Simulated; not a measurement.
A relaxed cell of GaB₂As₂ is given with its symmetry left out. The cell was found from a structure generator's guess, not taken from experiment.

Computed with DFT PBE, scalar-relativistic, plane waves, PAW. Cutoff 420 eV, Γ-centred mesh, Gaussian smearing, no spin polarisation.

```xyz
5
Lattice="2.9278 0.0000 0.0000 0.0000 2.9278 0.0000 0.0000 0.0000 8.9174" Properties=species:S:1:pos:R:3 pbc="T T T"
Ga    0.0000    0.0000    0.0000
B     0.0000    1.4639    4.4587
B     1.4639    0.0000    4.4587
As    1.4639    1.4639    2.7285
As    1.4639    1.4639    6.1889
```

Energies over the elements count from the elements' standard structures at the same level, with no fitted energy shifts.

(1) Find its symmetry and describe it.

(2) How far does it lie from the elements in energy?

(3) Is it a metal?

Results:

(1) P4/mmm (No. 123). Conventional cell: a = 2.928 Å, c = 8.917 Å. Ga is surrounded by 4 Ga at 2.93 Å and 8 As at 3.42 Å; B is surrounded by 4 B at 2.07 Å and 4 As at 2.27 Å; As is surrounded by 4 B at 2.27 Å, 4 As at 2.93 Å and 4 Ga at 3.42 Å.

(2) +0.68 eV/atom. The separate elements lie lower, so it is unstable against them.

(3) Yes, bands cross the Fermi level on the 12×12×6 mesh.

The last run used a 12×12×6 mesh (in the run's order of axes) for its 5-atom cell and Gaussian smearing of 0.10 eV. Weakly bound directions are ill-defined at this level, which has no dispersion term. An odd number of electrons in the primitive cell allows no gap without spin; a larger cell or a magnetic state could open one. The cell is a metal run without spin; a magnetic state may lie lower. The reference form of As is held partly by dispersion forces, which this level lacks. Symmetry constrained the relaxation, so the result can be a saddle point. Another cell of GaB2As2 relaxed alike, in P-3m1, lies 0.30 eV/atom lower, so this cell isn't the stable form at this level.

Wall times with 5 atoms in the input, where recorded: PBE single point, 12 s; PBE cell relaxation (3 runs), 95 s to 6.9 min each. They ran on one thread of Intel Xeon at 2.5 GHz (Skylake/Cascade Lake). Launch command: `dft run input.yaml --threads 1 --pin off --max-ram 2560MiB --backend cpu --events-out ev --progress --plain --runs-dir out`. The times give a sense of scale, and aren't a controlled comparison. The hosts were shared with other jobs. The program was a development build.
